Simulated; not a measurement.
All numbers below come from DFT PBE, scalar-relativistic, plane waves, PAW. Settings: cutoff 420 eV, Γ-centred meshes spaced at most about 0.3 Å⁻¹, and about 0.25 Å⁻¹ or finer for metals (2π included), Gaussian smearing. No spin polarisation.

These are static total energies at zero pressure.

Question: Which of these relaxed structures of MgCdS4 is the lowest in energy?
A. Space group P-6m2 (No. 187), hexagonal, a = 4.477 Å, c = 9.802 Å. Mg is surrounded by 3 S at 2.59 Å and 6 S at 2.79 Å; around Cd lie 3 S at 2.59 Å; S on a site of symmetry 3m has 1 S at 2.07 Å, 3 S at 2.79 Å and 3 Mg at 2.79 Å; around S on a site of symmetry -6m2 lie 3 Mg at 2.59 Å and 6 S at 2.79 Å; 1 more site not described.
B. Space group P6/mmm (No. 191), hexagonal, a = 5.574 Å, c = 5.402 Å. Mg is surrounded by 2 Cd at 2.70 Å; Cd has 2 Mg at 2.70 Å and 12 S at 3.36 Å; S is surrounded by 1 S at 1.96 Å, 3 S at 3.22 Å and 3 Cd at 3.36 Å.
C. Space group P-6m2 (No. 187), hexagonal, a = 6.833 Å, c = 3.188 Å. Around Mg lie 6 S at 2.59 Å and 2 Mg at 3.19 Å; around Cd lie 2 Cd at 3.19 Å; S on a site of symmetry -6m2 has 6 S at 2.49 Å; S on a site of symmetry mm2 has 2 S at 2.49 Å and 2 Mg at 2.59 Å.
D. Space group P4/mmm (No. 123), tetragonal, a = 6.018 Å, c = 3.838 Å. Mg has 8 S at 2.75 Å, 2 Mg at 3.84 Å and 4 Cd at 4.26 Å; Cd is surrounded by 16 S at 3.72 Å, 2 Cd at 3.84 Å and 4 Mg at 4.26 Å; S is surrounded by 1 S at 2.09 Å, 2 Mg at 2.75 Å, 2 S at 2.78 Å and 4 Cd at 3.72 Å.

Answer: A. The next of these, D, lies 97 meV/atom higher. Counting S atoms around Cd and Mg (those within 1.25 times the shortest such distance or 1.15 times the sum of covalent radii, 1.27 where that leaves under three; the shortest distance is added where it exceeds 1.18 times the sum of covalent radii): A has Mg 9, Cd 3; D has Mg 8, Cd 16 from 3.7 Å; B has Mg 12 from 3.6 Å, Cd 12 from 3.4 Å; C has Mg 6, Cd 15 from 3.8 Å. A holds S–S pairs (shortest 2.07 Å); D holds S–S pairs (shortest 2.09 Å); B holds S–S pairs (shortest 1.96 Å) (bonds between like non-metal atoms; other contacts aren't counted). All come from invented guesses. The lowest form computed isn't among them: it has space group P4/mmm (No. 123), 20.3 Å³/atom and lies 105 meV/atom below the best shown.

For metals, differences of a few meV/atom aren't resolved. Weakly bound directions are ill-defined at this level, which has no dispersion term (P-6m2 at 28.4 Å³/atom), and this can change margins and order among such cells. Cells relaxed within their symmetry can be saddle points. Some candidate types were left out of the draw beforehand, so a known form may be missing.
